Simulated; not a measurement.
The calculation used DFT PBE, scalar-relativistic, plane waves, PAW. Settings: cutoff 420 eV, Γ-centred meshes spaced at most about 0.3 Å⁻¹, and about 0.25 Å⁻¹ or finer for metals (2π included), Gaussian smearing. No spin polarisation.

These are static total energies at zero pressure.

Compare these two cells of Ga₇As, each relaxed at this level.

A.

```
Ga As
1.0
     5.92437    0.00000    0.00000
    -2.96218    5.13065    0.00000
     0.00000    0.00000    5.05710
Ga As
7 1
Direct
  0.50048 0.00095 0.00000
  0.99905 0.49952 0.00000
  0.50048 0.49952 0.00000
  0.16504 0.83496 0.50000
  0.66992 0.83496 0.50000
  0.16504 0.33008 0.50000
  0.66667 0.33333 0.50000
  0.00000 0.00000 0.00000
```

B.

```
Ga As
1.0
     5.73605    0.00000    0.00000
    -2.86802    4.96756    0.00000
     0.00000    0.00000    5.46392
Ga As
7 1
Direct
  0.50000 0.50000 0.24979
  0.50000 0.00000 0.24979
  0.00000 0.50000 0.24979
  0.50000 0.50000 0.75021
  0.00000 0.50000 0.75021
  0.50000 0.00000 0.75021
  0.00000 0.00000 0.50000
  0.00000 0.00000 0.00000
```

Question: Which form is favoured at zero pressure, and by what margin per atom?

Answer: A is lower, by 16 meV/atom. A has Ga and As ordered on hcp sites, space group P-6m2 (No. 187), 19.2 Å³/atom and no gap on its mesh; B has space group P6/mmm (No. 191), 19.5 Å³/atom and no gap. Counting Ga atoms around As (those within 1.25 times the shortest such distance or 1.15 times the sum of covalent radii, 1.27 where that leaves under three; a plus sign parts nearer from farther groups; the shortest distance is added where it exceeds 1.18 times the sum of covalent radii), A has As 12 from 3.0 Å and B has As 2+12. Even the lower one lies +0.05 eV/atom against the reference forms of the elements (uncorrected), so neither is stable at this level. In A, around Ga on a site of symmetry mm2 lie 10 Ga at 2.95–3.06 Å and 2 As at 2.96 Å; around Ga on a second site of symmetry mm2 lie 10 Ga at 2.93–3.06 Å and 2 As at 3.04 Å; As is surrounded by 12 Ga at 2.96–3.04 Å; 1 more site not described. In B, around Ga on a site of symmetry 2mm lie 6 Ga at 2.73–2.87 Å, 2 As at 3.18 Å and 2 Ga at 3.18 Å; around Ga on a site of symmetry 6/mmm lie 2 As at 2.73 Å and 12 Ga at 3.18 Å; As has 2 Ga at 2.73 Å and 12 Ga at 3.18 Å. Both come from invented guesses. The lowest form computed isn't among them: it has Ga and As ordered on fcc sites, space group Fm-3m (No. 225), 19.2 Å³/atom and lies 13 meV/atom below the best shown.

For metals, differences of a few meV/atom aren't resolved. Cells relaxed within their symmetry can be saddle points. Some types were kept out of the candidates beforehand, so the set may lack a known form.
